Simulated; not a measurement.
Computed with an electronic-structure code, DFT PBE, scalar-relativistic, plane waves, PAW. Cutoff 420 eV, Γ-centred meshes of about 0.25 Å⁻¹ or finer for metals and 0.3 Å⁻¹ for insulators (2π included), Gaussian smearing. No spin polarisation.

These are static total energies at zero pressure.

Two forms of Sc2GaAs3 were relaxed alike.

A.

```
Sc Ga As
1.0
     3.83885    0.00000    0.00000
    -1.91943    3.32454    0.00000
     0.00000    0.00000    9.61261
Sc Ga As
2 1 3
Direct
  0.66667 0.33333 0.66549
  0.33333 0.66667 0.33451
  0.00000 0.00000 0.00000
  0.00000 0.00000 0.50000
  0.66667 0.33333 0.16012
  0.33333 0.66667 0.83988
```

B.

```
Sc Ga As
1.0
     3.77869    0.00000    0.00000
     0.00000    3.77869    0.00000
     0.00000    0.00000   10.13927
Sc Ga As
2 1 3
Direct
  0.00000 0.00000 0.92462
  0.50000 0.50000 0.64894
  0.50000 0.50000 0.16961
  0.00000 0.00000 0.63475
  0.00000 0.00000 0.20992
  0.50000 0.50000 0.91216
```

Problem. Which form is favoured at zero pressure, and by what margin per atom?

Solution. A is lower, by 49 meV/atom. A has Sc and Ga ordered on rock salt sites, space group P-3m1 (No. 164), 20.4 Å³/atom and no gap on its mesh; B has space group P4mm (No. 99), 24.1 Å³/atom and no gap. Counting As atoms around Ga and Sc (those within 1.25 times the shortest such distance or 1.15 times the sum of covalent radii, 1.27 where that leaves under three; a slash parts the counts of unlike sites), A has Sc 6, Ga 6 and B has Sc 5/6, Ga 5. In A, around Sc lie 6 As at 2.73–2.78 Å; around Ga lie 6 As at 2.70 Å; As on a site of symmetry -3m has 6 Sc at 2.73 Å; 1 more site not described. In B, Sc on its first site has 4 As at 2.67 Å and 2 As at 2.89–2.94 Å; Ga is surrounded by 5 As at 2.61–2.70 Å; As on its first site is surrounded by 4 Sc at 2.68 Å and 1 Sc at 2.94 Å; 3 more sites not described. Both come from trial cells of a structure search, whose lowest cell (I4/mmm, 20.8 Å³/atom) lies 43 meV/atom below the lower of the two.

No dispersion correction is applied, so the spacing and binding between layers, chains or molecules are poorly described (P4mm), and this can change margins and order among such cells. Trial moments fell under 0.15 μB along the way in P-3m1 and P4mm; another start might hold them. Cells relaxed within their symmetry can be saddle points. Some structure types and database cells were kept out of the candidates from the start, so a known form may be missing.

Wall-clock times with 6 atoms in the input, where recorded: PBE single point (2 runs), 23 to 31 s each; PBE cell relaxation (3 runs), 1.7 to 6.7 min each. They ran on one thread of Intel Xeon Platinum 8375C (Ice Lake). Launch command: `dft run input.yaml --threads 1 --pin off --max-ram 2560MiB --backend cpu --events-out ev --progress --plain --runs-dir out`. This isn't a like-for-like benchmark. The hosts were shared, so the times are rough. The program was a development build.
